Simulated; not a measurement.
Start of a relaxation of Ge2Sb2Te:

```xyz
5
Lattice="-2.0850 6.2500 2.9500 2.0850 -6.2500 2.9500 2.0850 6.2500 -2.9500" Properties=species:S:1:pos:R:3 pbc="T T T"
Ge    0.0000    4.1662    0.0000
Ge    0.0000    8.3338    0.0000
Sb    0.0000    2.0838    1.4750
Sb    2.0850    4.1662   -1.4750
Te    0.0000    6.2500    1.4750
```

The calculation used DFT PBE, scalar-relativistic, plane waves, PAW. Cutoff 420 eV, Gaussian smearing, Γ-centred meshes. Cell and atoms relax first on a coarse mesh, the cell is then made exact in the group found at 0.06 to 0.08 Å, and last on a converged mesh; the steps can't lower the symmetry of their start. No spin polarisation.

A guess keeps its type if space group and coordination stay and the shape of the cell changes little (axis ratios within about 15 %, angles within 6°); the volume may change.

Question: Does it keep its structure type, or change into something else?

Answer: It keeps its type. The symmetry stays Imm2 (No. 44). The volume per atom grows by 3.0 %, from 30.8 to 31.7 Å³. The shortest distance goes from 2.55 Å (Ge–Sb and Ge–Te) to 2.66 Å (Ge–Te). Counting neighbours within 15 % of an atom's shortest distance, the start has Ge 4, Sb 3, Te 2 and the end Ge 4, Sb 3, Te 2.

The last run used a 10×10×10 mesh for its 5-atom cell and Gaussian smearing of 0.10 eV. Spin–orbit coupling, which can matter for Sb and Te, is left out. A structure relaxed within its symmetry needn't be a true minimum.

Time and hardware: of two of the runs behind this (PBE cell relaxation; inputs of 5 atoms), the shorter took 94 s of wall time and the longer 7 min, on one thread of Intel Xeon Platinum 8488C (Sapphire Rapids). Launch command: `dft run input.yaml --threads 1 --pin off --max-ram 2560MiB --backend cpu --events-out ev --progress --plain --runs-dir out`. The hosts were shared with other jobs. The program was a development build.
